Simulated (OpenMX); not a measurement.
# TiC (P-6m2) in OpenMX: a series of runs

The runs below take TiC through band structure, with PBE.

All numbers are computed with OpenMX 3.8.5; they aren't measurements. Logs are shortened: lines on timing, memory, paths and dates and some standing lists are left out, and cuts for length are marked.

### Step 1. Starting point

The structure is hexagonal, space group P-6m2 (No. 187). The conventional cell has a = 2.920 Å, b = 2.920 Å, c = 2.698 Å, α = 90.00°, β = 90.00°, γ = 120.00°. Around Ti (site symmetry -6m2) lie 6 C at 2.16 Å. Around C (site symmetry -6m2) lie 6 Ti at 2.16 Å.

The cell was built by a generator and needn't be a form met in nature.

### Step 2. Band structure, PBE

File TiC.dat:

```
System.CurrrentDirectory             ./
System.Name                          TiC
DATA.PATH                            ./DFT_DATA13
level.of.stdout                      1
level.of.fileout                     0
Species.Number                       2
<Definition.of.Atomic.Species
  Ti  Ti7.0-s3p2d2           Ti_PBE13
  C   C6.0-s2p2d1            C_PBE13
Definition.of.Atomic.Species>

Atoms.Number                         2
Atoms.SpeciesAndCoordinates.Unit     FRAC
<Atoms.SpeciesAndCoordinates
    1  Ti    0.0000000000    0.0000000000    0.5000000000   6.000  6.000
    2  C     0.3333300000    0.6666700000    0.0000000000   2.000  2.000
Atoms.SpeciesAndCoordinates>

Atoms.UnitVectors.Unit               Ang
<Atoms.UnitVectors
     2.9204064000    0.0000000000    0.0000000000
    -1.4601984000    2.5291392000    0.0000000000
     0.0000000000    0.0000000000    2.6979700000
Atoms.UnitVectors>

scf.XcType                           GGA-PBE
scf.SpinPolarization                 off
scf.ElectronicTemperature            580.226
scf.energycutoff                     400.0
scf.maxIter                          100
scf.EigenvalueSolver                 band
scf.Kgrid                            7 7 7
scf.Mixing.Type                      rmm-diisk
scf.Init.Mixing.Weight               0.05
scf.Min.Mixing.Weight                0.001
scf.Max.Mixing.Weight                0.3
scf.Mixing.History                   25
scf.Mixing.StartPulay                8
scf.criterion                        1.0e-8
scf.stress.tensor                    on
MD.Type                              nomd
Band.dispersion                      on
Band.Nkpath                          9
<Band.kpath
   10   0.000000  0.000000  0.000000    0.500000  0.000000  0.000000  G M
    6   0.500000  0.000000  0.000000    0.333333  0.333333  0.000000  M K
   11   0.333333  0.333333  0.000000    0.000000  0.000000  0.000000  K G
    9   0.000000  0.000000  0.000000    0.000000  0.000000  0.500000  G A
   10   0.000000  0.000000  0.500000    0.500000  0.000000  0.500000  A L
    6   0.500000  0.000000  0.500000    0.333333  0.333333  0.500000  L H
   11   0.333333  0.333333  0.500000    0.000000  0.000000  0.500000  H A
    9   0.500000  0.000000  0.500000    0.500000  0.000000  0.000000  L M
    9   0.333333  0.333333  0.000000    0.333333  0.333333  0.500000  K H
Band.kpath>
```

Potentials or basis: OpenMX 2013 PBE set, Ti7.0-s3p2d2, C6.0-s2p2d1, grid cutoff 400 Ry.

Started as:

```sh
openmx TiC.dat -nt 1 > TiC.std
```

TiC.out:

```text
Required cutoff energy (Ryd) for 3D-grids = 400.0000
      Used cutoff energy (Ryd) for 3D-grids = 388.8630, 388.8652, 388.8014
  Num. of grids of a-, b-, and c-axes = 30, 30, 32

  Num.Grid1.    30
  Num.Grid2.    30
  Num.Grid3.    32

  Cell_Volume =    134.477506570882 (Bohr^3)
  GridVol     =      0.004669357867 (Bohr^3)
  Cell vectors (bohr) of the grid cell (gtv)
    gtv_a =  0.183958929043,  0.000000000000,  0.000000000000
    gtv_b = -0.091979162165,  0.159312669166,  0.000000000000
    gtv_c =  0.000000000000,  0.000000000000,  0.159325750794
    |gtv_a| =  0.183958929043
    |gtv_b| =  0.183958399725
    |gtv_c| =  0.159325750794

***********************************************************

***********************************************************
                  SCF history at MD= 1
***********************************************************

   SCF=   1  NormRD=  1.000000000000  Uele= -16.176803084674
   SCF=   2  NormRD=  1.322195216895  Uele= -16.182699060968
   SCF=   3  NormRD=  1.282585397443  Uele= -16.186379259526
   SCF=   4  NormRD=  0.745583446576  Uele= -16.253533868301
   SCF=   5  NormRD=  0.489054130732  Uele= -16.379249679312
   SCF=   6  NormRD=  0.317771456370  Uele= -16.421368372296
   SCF=   7  NormRD=  0.214159226160  Uele= -16.451035694391
   SCF=   8  NormRD=  0.145006306246  Uele= -16.464110782348
   SCF=   9  NormRD=  0.020047936801  Uele= -16.482824249487
   SCF=  10  NormRD=  0.022734483056  Uele= -16.472128310404
   SCF=  11  NormRD=  0.000705545827  Uele= -16.475660175238
   SCF=  12  NormRD=  0.000060024899  Uele= -16.475742156323
   SCF=  13  NormRD=  0.000004810503  Uele= -16.475721445865
   SCF=  14  NormRD=  0.000000755030  Uele= -16.475722499805
   SCF=  15  NormRD=  0.000000249772  Uele= -16.475722613485
   SCF=  16  NormRD=  0.000000031482  Uele= -16.475722599450
   SCF=  17  NormRD=  0.000000001824  Uele= -16.475722584229
   SCF=  18  NormRD=  0.000000000463  Uele= -16.475722583802

***********************************************************
        Total energy (Hartree) at MD = 1
***********************************************************

  Uele.        -16.475722583802

  Ukin.         27.987518345302
  UH0.       -1073.772393620136
  UH1.           0.026438374673
  Una.         -37.497029056648
  Unl.           5.509659274154
  Uxc0.         -5.286907440418
  Uxc1.         -5.286907440418
  Ucore.      1023.166078183769
  Uhub.          0.000000000000
  Ucs.           0.000000000000
  Uzs.           0.000000000000
  Uzo.           0.000000000000
  Uef.           0.000000000000
  UvdW           0.000000000000
  Utot.        -65.153543379721

  Note:
[... 19 lines left out ...]
  (see also PRB 72, 045121(2005) for the energy contributions)

  Chemical potential (Hartree)      -0.250886904733

***********************************************************
           Eigenvalues (Hartree) of SCF KS-eq.
***********************************************************

   Chemical Potential (Hatree) =  -0.25088690473254
   Number of States            =  16.00000000000010
   Eigenvalues
              Up-spin           Down-spin

   kloop=0
   k1=  -0.42857 k2=  -0.42857 k3=  -0.42857

    1   -2.30860606039739  -2.30860606039739
    2   -1.45361637850952  -1.45361637850952
    3   -1.44537348255145  -1.44537348255145
    4   -1.44163276487882  -1.44163276487882
    5   -0.57512171130139  -0.57512171130139
    6   -0.40266263765205  -0.40266263765205
    7   -0.37774459001303  -0.37774459001303
    8   -0.28845643621118  -0.28845643621118
    9   -0.20096397136892  -0.20096397136892
   10   -0.08225276047342  -0.08225276047342
   11   -0.07528793732325  -0.07528793732325
   12   -0.02348898990967  -0.02348898990967
   13    0.04644884969750   0.04644884969750
   14    0.15096225225129   0.15096225225129
   [... 18 higher levels ...]

   kloop=1
   k1=  -0.42857 k2=  -0.42857 k3=  -0.28571

    1   -2.30954133039171  -2.30954133039171
    2   -1.45544428788440  -1.45544428788440
    3   -1.44333200569891  -1.44333200569891
    4   -1.43669418356632  -1.43669418356632
    5   -0.58032736978456  -0.58032736978456
    6   -0.40986998026688  -0.40986998026688
    7   -0.33710163981239  -0.33710163981239
    8   -0.30258986579610  -0.30258986579610
    9   -0.20877824604557  -0.20877824604557
   10   -0.09669790734341  -0.09669790734341
   11   -0.09095843919868  -0.09095843919868
   12   -0.02581365380504  -0.02581365380504
   13    0.00638633207688   0.00638633207688
   14    0.21428553867572   0.21428553867572
   [... 18 higher levels ...]

   [... 169 further k-points ...]

   kloop=171
   k1=   0.00000 k2=  -0.00000 k3=   0.00000

    1   -2.31580342852090  -2.31580342852090
    2   -1.43798628322028  -1.43798628322028
    3   -1.43791196156293  -1.43791196156293
    4   -1.42292446530462  -1.42292446530462
    5   -0.69732622419424  -0.69732622419424
    6   -0.30004491293224  -0.30004491293224
    7   -0.29949522699156  -0.29949522699156
    8   -0.28693974255451  -0.28693974255451
    9   -0.16891132462184  -0.16891132462184
   10   -0.11393660576103  -0.11393660576103
   11   -0.11381423173514  -0.11381423173514
   12   -0.01601202794091  -0.01601202794091
   13   -0.01569062249868  -0.01569062249868
   14    0.13303027295227   0.13303027295227
   [... 18 higher levels ...]

***********************************************************
                   Mulliken populations
***********************************************************

  Total spin moment (muB)   0.000000000

                    Up spin      Down spin     Sum           Diff
      1   Ti      5.987851920  5.987851920  11.975703840   0.000000000
      2    C      2.012148080  2.012148080   4.024296160   0.000000000

 Sum of MulP: up   =     8.00000 down          =     8.00000
              total=    16.00000 ideal(neutral)=    16.00000

  Decomposed Mulliken populations

    1   Ti          Up spin      Down spin     Sum           Diff
            multiple
  s           0    0.992477200  0.992477200   1.984954401   0.000000000
   sum over m      0.992477200  0.992477200   1.984954401   0.000000000
  s           1    0.263399243  0.263399243   0.526798486   0.000000000
   sum over m      0.263399243  0.263399243   0.526798486   0.000000000
  s           2    0.018450158  0.018450158   0.036900316   0.000000000
   sum over m      0.018450158  0.018450158   0.036900316   0.000000000
   sum over m+mul  1.274326602  1.274326602   2.548653203   0.000000000
  px          0    0.981997026  0.981997026   1.963994052   0.000000000
  py          0    0.982047006  0.982047006   1.964094013   0.000000000
  pz          0    0.977976017  0.977976017   1.955952033   0.000000000
   sum over m      2.942020049  2.942020049   5.884040098   0.000000000
  px          1    0.110686409  0.110686409   0.221372818   0.000000000
  py          1    0.110568640  0.110568640   0.221137280   0.000000000
  pz          1    0.133815464  0.133815464   0.267630929   0.000000000
   sum over m      0.355070513  0.355070513   0.710141027   0.000000000
   sum over m+mul  3.297090562  3.297090562   6.594181125   0.000000000
  d3z^2-r^2   0    0.277168994  0.277168994   0.554337987   0.000000000
  dx^2-y^2    0    0.234804495  0.234804495   0.469608990   0.000000000
  dxy         0    0.235578858  0.235578858   0.471157717   0.000000000
  dxz         0    0.329279312  0.329279312   0.658558625   0.000000000
  dyz         0    0.329253359  0.329253359   0.658506718   0.000000000
   sum over m      1.406085018  1.406085018   2.812170037   0.000000000
  d3z^2-r^2   1   -0.003515539 -0.003515539  -0.007031079   0.000000000
  dx^2-y^2    1   -0.000378648 -0.000378648  -0.000757296   0.000000000
  dxy         1   -0.000324850 -0.000324850  -0.000649700   0.000000000
  dxz         1    0.007279857  0.007279857   0.014559714   0.000000000
  dyz         1    0.007288918  0.007288918   0.014577836   0.000000000
   sum over m      0.010349738  0.010349738   0.020699475   0.000000000
   sum over m+mul  1.416434756  1.416434756   2.832869512   0.000000000

    2    C          Up spin      Down spin     Sum           Diff
            multiple
  s           0    0.549272481  0.549272481   1.098544962   0.000000000
   sum over m      0.549272481  0.549272481   1.098544962   0.000000000
  s           1    0.002620825  0.002620825   0.005241651   0.000000000
   sum over m      0.002620825  0.002620825   0.005241651   0.000000000
   sum over m+mul  0.551893307  0.551893307   1.103786613   0.000000000
  px          0    0.502134600  0.502134600   1.004269200   0.000000000
  py          0    0.502193696  0.502193696   1.004387393   0.000000000
  pz          0    0.478438877  0.478438877   0.956877754   0.000000000
   sum over m      1.482767173  1.482767173   2.965534347   0.000000000
  px          1   -0.012971985 -0.012971985  -0.025943970   0.000000000
  py          1   -0.012992962 -0.012992962  -0.025985924   0.000000000
  pz          1   -0.012328419 -0.012328419  -0.024656839   0.000000000
   sum over m     -0.038293366 -0.038293366  -0.076586732   0.000000000
   sum over m+mul  1.444473807  1.444473807   2.888947614   0.000000000
  d3z^2-r^2   0    0.007090401  0.007090401   0.014180803   0.000000000
  dx^2-y^2    0    0.002706375  0.002706375   0.005412750   0.000000000
  dxy         0    0.002709643  0.002709643   0.005419286   0.000000000
  dxz         0    0.001639578  0.001639578   0.003279156   0.000000000
  dyz         0    0.001634969  0.001634969   0.003269937   0.000000000
   sum over m      0.015780966  0.015780966   0.031561932   0.000000000
   sum over m+mul  0.015780966  0.015780966   0.031561932   0.000000000

***********************************************************
       xyz-coordinates (Ang) and forces (Hartree/Bohr)
***********************************************************

<coordinates.forces
  2
    1    Ti     0.00000   0.00000   1.34899  -0.000257753072 -0.000478527367  0.000000001864
    2     C    -0.00001   1.68610   0.00000   0.000258720513  0.000477959869 -0.000000001862
coordinates.forces>

***********************************************************
       Fractional coordinates of the final structure
***********************************************************

     1     Ti     0.00000000000000   0.00000000000000   0.50000000000000
     2      C     0.33333000000000   0.66667000000000   0.00000000000000
```

Run time: 92 s. Hardware: 1 thread of Arm Neoverse V1, shared host; peak memory 0.59 GiB.

Results:

```
Free energy             : -1772.9212 eV
Pressure                : 19.1 GPa
Largest force           : 0.028 eV/Å
Band gap along the path : none (metal or under the smearing width)
Mulliken charges        : Ti +0.02; C -0.02 e
```

Forces in eV/Å, atoms in the order of the input:
```
Ti  -0.013 -0.025  0.000
C    0.013  0.025  0.000
```

Levels at the corners of the path, in eV from the Fermi level:
```
point  band 5  band 6  band 7  band 8  band 9  band 10  band 11  band 12
    Γ  -12.15   -1.34   -1.32   -0.98    2.23     3.73     3.73     6.39
    M   -9.41   -4.92   -0.71   -0.64    0.78     3.33     4.09     4.56
    K   -9.03   -3.53   -3.21   -0.55    2.34     2.53     3.08     3.98
    Γ  -12.15   -1.34   -1.32   -0.98    2.23     3.73     3.73     6.39
    A   -8.92   -5.75   -0.12   -0.12    1.30     1.33     4.95     5.51
    L   -8.91   -4.08   -2.57   -2.08    1.71     3.85     4.90     6.58
    H   -8.61   -4.70   -3.72   -0.22    1.22     4.65     5.78     6.07
  A|L   -8.92   -5.75   -0.12   -0.12    1.30     1.33     4.95     5.51
  M|K   -9.41   -4.92   -0.71   -0.64    0.78     3.33     4.09     4.56
    H   -8.61   -4.70   -3.72   -0.22    1.22     4.65     5.78     6.07
```

Caveat: Mulliken charges move with the basis; the basis of atomic orbitals isn't converged, which shifts pressures, moduli and gaps.

### Step 3. Band structure, PBE

This run uses another cell than the first one, of 10.38 Å³/atom, 1.042 times its volume.

TiC.dat: that of step 2 with these lines changed.

```diff
@@ -20,4 +20,4 @@
 <Atoms.UnitVectors
-     2.9204064000    0.0000000000    0.0000000000
-    -1.4601984000    2.5291392000    0.0000000000
+     2.9812482000    0.0000000000    0.0000000000
+    -1.4906192000    2.5818296000    0.0000000000
      0.0000000000    0.0000000000    2.6979700000
```

Potentials or basis: OpenMX 2013 PBE set, Ti7.0-s3p2d2, C6.0-s2p2d1, grid cutoff 400 Ry.

Started as:

```sh
openmx TiC.dat -nt 1 > TiC.std
```

Wall time 83 s (1 thread of Arm Neoverse V1, shared host); peak memory 0.61 GiB.

It converged, with:

```
Free energy             : -1773.0069 eV
Pressure                : 8.4 GPa
Largest force           : 0.022 eV/Å
Band gap along the path : none (metal or under the smearing width)
Mulliken charges        : Ti +0.05; C -0.05 e
```

Forces in eV/Å, atoms in the order of the input:
```
Ti  -0.012 -0.019  0.000
C    0.012  0.019  0.000
```

Levels at the corners of the path, in eV from the Fermi level:
```tsv
point	band 4	band 5	band 6	band 7	band 8	band 9	band 10	band 11	band 12	band 13
Γ	-32.09	-12.05	-1.47	-1.46	-0.97	2.29	3.50	3.50	6.08	6.09
M	-32.02	-9.51	-4.87	-0.74	-0.47	0.52	3.15	3.75	4.11	7.05
K	-32.01	-9.17	-3.54	-3.21	-0.39	2.09	2.46	2.65	3.70	7.74
Γ	-32.09	-12.05	-1.47	-1.46	-0.97	2.29	3.50	3.50	6.08	6.09
A	-32.44	-8.87	-5.67	-0.32	-0.31	1.19	1.21	4.83	5.20	5.20
L	-32.54	-8.84	-4.07	-2.55	-2.16	1.60	3.52	4.60	6.09	7.80
H	-32.73	-8.58	-4.57	-3.76	-0.32	1.15	4.36	5.28	5.63	7.99
A|L	-32.44	-8.87	-5.67	-0.32	-0.31	1.19	1.21	4.83	5.20	5.20
M|K	-32.02	-9.51	-4.87	-0.74	-0.47	0.52	3.15	3.75	4.11	7.05
H	-32.73	-8.58	-4.57	-3.76	-0.32	1.15	4.36	5.28	5.63	7.99
```

Caveat: Mulliken charges move with the basis; the basis of atomic orbitals isn't converged, which shifts pressures, moduli and gaps.

### Step 4. Band structure, PBE

This run uses another cell than the first one, of 10.81 Å³/atom, 1.085 times its volume.

TiC.dat: that of step 3 with these lines changed.

```diff
@@ -20,4 +20,4 @@
 <Atoms.UnitVectors
-     2.9812482000    0.0000000000    0.0000000000
-    -1.4906192000    2.5818296000    0.0000000000
+     3.0420900000    0.0000000000    0.0000000000
+    -1.5210400000    2.6345200000    0.0000000000
      0.0000000000    0.0000000000    2.6979700000
```

Started as:

```sh
openmx TiC.dat -nt 1 > TiC.std
```

It took 80 s on 1 thread of Arm Neoverse V1, shared host; peak memory 0.59 GiB.

It converged, with:

- Free energy: -1773.0273 eV
- Pressure: -0.5 GPa
- Largest force: 0.017 eV/Å
- Band gap along the path: none (metal or under the smearing width)
- Mulliken charges: Ti +0.08; C -0.08 e

Forces on the atoms (eV/Å):
```
Ti  -0.011 -0.013  0.000
C    0.011  0.013  0.000
```

Levels at the corners of the path, in eV from the Fermi level:
```tsv
point	band 6	band 7	band 8	band 9	band 10	band 11
Γ	-1.65	-1.63	-1.03	2.30	3.23	3.23
M	-4.88	-0.82	-0.35	0.23	2.93	3.39
K	-3.61	-3.26	-0.30	1.81	2.21	2.34
Γ	-1.65	-1.63	-1.03	2.30	3.23	3.23
A	-5.63	-0.54	-0.54	1.04	1.06	4.65
L	-4.10	-2.58	-2.27	1.45	3.16	4.26
H	-4.50	-3.83	-0.45	1.04	4.03	4.76
A|L	-5.63	-0.54	-0.54	1.04	1.06	4.65
M|K	-4.88	-0.82	-0.35	0.23	2.93	3.39
H	-4.50	-3.83	-0.45	1.04	4.03	4.76
```

Caveat: Mulliken charges move with the basis; the basis of atomic orbitals isn't converged, which shifts pressures, moduli and gaps.

(Continued in part 2 of 2.)
